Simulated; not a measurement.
All numbers below come from DFT PBE, scalar-relativistic, plane waves, PAW. Settings: cutoff 420 eV, Γ-centred meshes spaced at most about 0.3 Å⁻¹, and about 0.25 Å⁻¹ or finer for metals (2π included), Gaussian smearing. No spin polarisation.

The zero of energy is the elements' standard structures at the same level; no fitted shifts are applied.

These are static total energies at zero pressure. The comparison covers the computed candidates alone. Spin–orbit coupling, which can matter for Te, is left out. Kohn–Sham gaps at this level usually fall short of measured ones. The missing spin–orbit coupling can work the other way here. The reference form of Te is held partly by dispersion forces, which this level lacks.

A search for MgBe₂Te₃ gave 7 distinct relaxed structures. Coordination counts Te atoms around Be and Mg (those within 1.25 times the shortest such distance or 1.15 times the sum of covalent radii; a plus sign parts nearer from farther groups; the shortest distance is added where it is long for a bond; a slash parts the counts of unlike sites). Cells relaxed within their symmetry can be saddle points.

**Question.** Which structure of MgBe₂Te₃ came out lowest?

**Answer.** The one with space group Cm (No. 8), reached from: a relaxed cell, shaken at random and relaxed again. It has a = 19.487 Å, b = 4.107 Å, c = 8.033 Å, β = 101.9°, 26.2 Å³/atom, a gap of 1.04 eV on the mesh. Mg on its first site has 5 Te at 2.84–3.01 Å; Mg on its second site is surrounded by 5 Te at 2.84–3.02 Å; Be on its first site is surrounded by 4 Te at 2.42–2.50 Å; around Te on its first site lie 2 Be at 2.42–2.44 Å and 2 Mg at 2.87 Å; 8 more sites not described. Its energy over the elements is −0.440 eV/atom. Whether it is stable depends on the other phases of the system, which aren't compared here. An observed structure of this formula, if there is one, may be missing.

```
CELL_PARAMETERS angstrom
9.74342 -2.05334 0.00000
9.74342 2.05334 0.00000
-1.65262 0.00000 7.86120
ATOMIC_POSITIONS crystal
Mg 0.92040 0.92040 0.87892
Mg 0.91993 0.91993 0.33498
Be 0.24235 0.24235 0.51783
Be 0.24616 0.24616 0.01785
Be 0.60676 0.60676 0.19812
Be 0.58830 0.58830 0.69123
Te 0.31546 0.31546 0.30802
Te 0.31653 0.31653 0.79926
Te 0.48435 0.48435 0.13863
Te 0.01537 0.01537 0.65466
Te 0.66781 0.66781 0.48584
Te 0.66990 0.66990 0.97466
```

**Question.** How much higher is the P4mm structure with 26.5 Å³/atom and coordination Mg 4 from 3.3 Å, Be 4/5 (reached from: Zr2P3S type (P4mm))?

**Answer.** 0.54 eV/atom. It has no gap on its mesh.

**Question.** How much higher is the P4mm structure with 27.2 Å³/atom and coordination Mg 5, Be 1+4/5 (reached from: Dy2CuAg3 type (P4mm))?

**Answer.** 0.36 eV/atom. It has no gap on its mesh.

Some types were kept out of the candidates beforehand, so the set may lack a known form.
